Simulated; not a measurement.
Cu Kα1 powder pattern (kinematic, no thermal factors).
2θ (°) (relative intensity): 19.79 (51, 1 0 0), 28.13 (45, 1 1 0), 34.64 (100, 1 1 1), 40.21 (48, 2 0 0), 45.20 (26, 2 1 0), 49.80 (20, 2 1 1), 58.17 (30, 2 2 0), 62.08 (13, 3 0 0), 65.84 (9, 3 1 0), 69.50 (35, 3 1 1), 73.08 (10, 2 2 2), 76.59 (6, 3 2 0), 80.04 (10, 3 2 1), 86.86 (5, 4 0 0)

The pattern is computed from a structure relaxed with DFT PBE, scalar-relativistic, plane waves, PAW, and for the lanthanide a 4f-in-core norm-conserving potential. No spin polarisation. Its elements are Cl, Pr.

**Question.** Give the structure.

**Answer.** PrCl3.
Space group Pm-3m (No. 221). a = 4.482 Å, b = 4.482 Å, c = 4.482 Å, α = 90.00°, β = 90.00°, γ = 90.00°
```json
{"atom": "Pr", "site": "1a", "symmetry": "m-3m", "x": "0.0000", "y": "0.0000", "z": "0.0000"}
{"atom": "Cl", "site": "3c", "symmetry": "4/mm.m", "x": "0.0000", "y": "0.5000", "z": "0.5000"}
```

A pattern alone doesn't exclude other cells with like lines; this is the one computed.

Another cell of PrCl3 relaxed alike, in R32, lies 0.46 eV/atom lower, so this cell isn't the stable form at this level.

The cell was found from a structure generator's guess, not taken from experiment.

The lanthanide is trivalent by construction, without f bands, f moments or other valences.

Wall times with 4 atoms in the input, where recorded: PBE single point, 20 s; PBE cell relaxation (2 runs), 39 to 98 s each. They ran on one thread of Intel Xeon at 2.5 GHz (Skylake/Cascade Lake). This isn't a like-for-like benchmark. The hosts were shared with other jobs. The program was a development build.
